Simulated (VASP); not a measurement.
# Ta₆H: molecular dynamics with a thermostat, by thermostat

Ta₆H, slab, 14 atoms in the cell. PBE, molecular dynamics; PAW potentials Ta, H (PBE set).

| Thermostat | Mean temperature (K) | Rise of the mean potential energy above the start (meV/atom) | Electronic steps per ionic step after the first | Time (s) |
|---|---|---|---|---|
| friction on the slab alone, molecule free | 1124 | -43.1 | 5.4 | 865 |
| friction on all atoms | 669 | -86.8 | 4.4 | 574 |
| friction on the molecule alone | 606 | -93.4 | 4.3 | 568 |
| Nose-Hoover on all atoms | 495 | -113.9 | 5.6 | 669 |
| none (NVE) | 1103 | -56.1 | 5.4 | 677 |

Limits: molecule and slab give off energy as they settle or react, and that heats the run; 144 fs of 14 atoms are too short for converged averages; the cell is only 5.4 Å across, so each atom moves in step with near copies of itself.

## Input of the first row

INCAR:
```
GGA      = PE             # functional
PREC     = Normal         # precision mode
ENCUT    = 250            # plane-wave cutoff, eV
EDIFF    = 1E-5           # SCF threshold, eV
NELMIN   = 4            
NELM     = 60             # most SCF steps
ALGO     = Fast           # electronic algorithm
LREAL    = Auto         
LASPH    = True           # aspherical terms in the spheres
ISMEAR   = -1             # smearing method
SIGMA    = 0.05           # smearing width, eV
ISYM     = 0            
LWAVE    = False          # write WAVECAR
LCHARG   = False          # write CHGCAR
IBRION   = 0              # ionic algorithm
NSW      = 287            # ionic steps
POTIM    = 0.5            # step
TEBEG    = 500          
TEEND    = 500          
ISIF     = 0              # what is computed and relaxed
RANDOM_SEED= 503021 0 0   
MDALGO   = 3            
LANGEVIN_GAMMA= 20 0         
KPAR     = 2            
NCORE    = 2             
```

KPOINTS:
```
k-points
0
Monkhorst-Pack
  2 2 1
```

POSCAR:
```
Ta6H
1.0
    5.7202017150      0.0000000000      0.0000000000
   -1.9067339050      5.3930578966      0.0000000000
    0.0000000000      0.0000000000     23.2176251426
Ta H
12 2
Selective dynamics
Direct
    0.2500000000      0.2500000000      0.3445658180  F F F
    0.2500000000      0.7500000000      0.3445658180  F F F
    0.7500000000      0.2500000000      0.3445658180  F F F
    0.7500000000      0.7500000000      0.3445658180  F F F
    0.5000000000      0.5000000000      0.4451472753  T T T
    0.5000000000      0.0000000000      0.4451472753  T T T
    0.0000000000      0.5000000000      0.4451472753  T T T
    0.0000000000      0.0000000000      0.4451472753  T T T
    0.7500000000      0.7500000000      0.5457287326  T T T
    0.7500000000      0.2500000000      0.5457287326  T T T
    0.2500000000      0.7500000000      0.5457287326  T T T
    0.2500000000      0.2500000000      0.5457287326  T T T
    0.8225491094      0.5649027904      0.6545727674  T T T
    0.9166666667      0.5833333333      0.6310087725  T T T
```

Commands:
```
cat potpaw_PBE.64/Ta/POTCAR potpaw_PBE.64/H/POTCAR > POTCAR
mpirun -np 4 vasp_std > vasp.out
```

Changes of the last row against the first:
```
- MDALGO = 3
- LANGEVIN_GAMMA = 20 0
+ MDALGO = 1
+ ANDERSEN_PROB = 0.0
```

VASP 6.6.1 took 865 s on 4 cores (AMD EPYC 9R45 (Zen 5)), a shared host.
